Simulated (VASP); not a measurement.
YCu, 2 atoms in the cell. It takes space group Fm-3m (No. 225, cubic). The conventional cell has a = 5.756 Å, b = 5.756 Å, c = 5.756 Å, α = 90.00°, β = 90.00°, γ = 90.00°. Y (site symmetry m-3m) has 6 Cu at 2.88 Å as nearest neighbours. Cu (site symmetry m-3m) has 6 Y at 2.88 Å as nearest neighbours. The cell was built by a generator and needn't be a form met in nature.

- Program: VASP 6.6.1
- Task: relaxation of cell and atoms
- Functional: PBE
- Potentials or basis: VASP PAW PBE potentials, release 64 (Y_sv, Cu)
- Cutoff: 600 eV
- k mesh: 6 × 6 × 6
- Occupations: fermi-dirac, width 0.05 eV
- Spin: no spin polarisation
- Further INCAR settings: ALGO = Normal; EDIFF = 1e-06; IBRION = 2; EDIFFG = -0.005; NSW = 60; ISIF = 3

Potentials or basis: VASP PAW PBE potentials, release 64 (Y_sv, Cu).

Run with:

```bash
$ cat potpaw_PBE.64/Y_sv/POTCAR potpaw_PBE.64/Cu/POTCAR > POTCAR
$ mpirun -np 1 vasp_std > vasp.out
```

Hardware: 1 thread of Intel(R) Xeon(R) Platinum 8488C (Sapphire Rapids) (shared host).

How long does it take, and how much memory?

Run time: 47 s on 1 thread of Intel(R) Xeon(R) Platinum 8488C (Sapphire Rapids), on a shared host, peak memory 0.23 GiB. Counts: scf iterations 32, k points 16, ion steps 3.
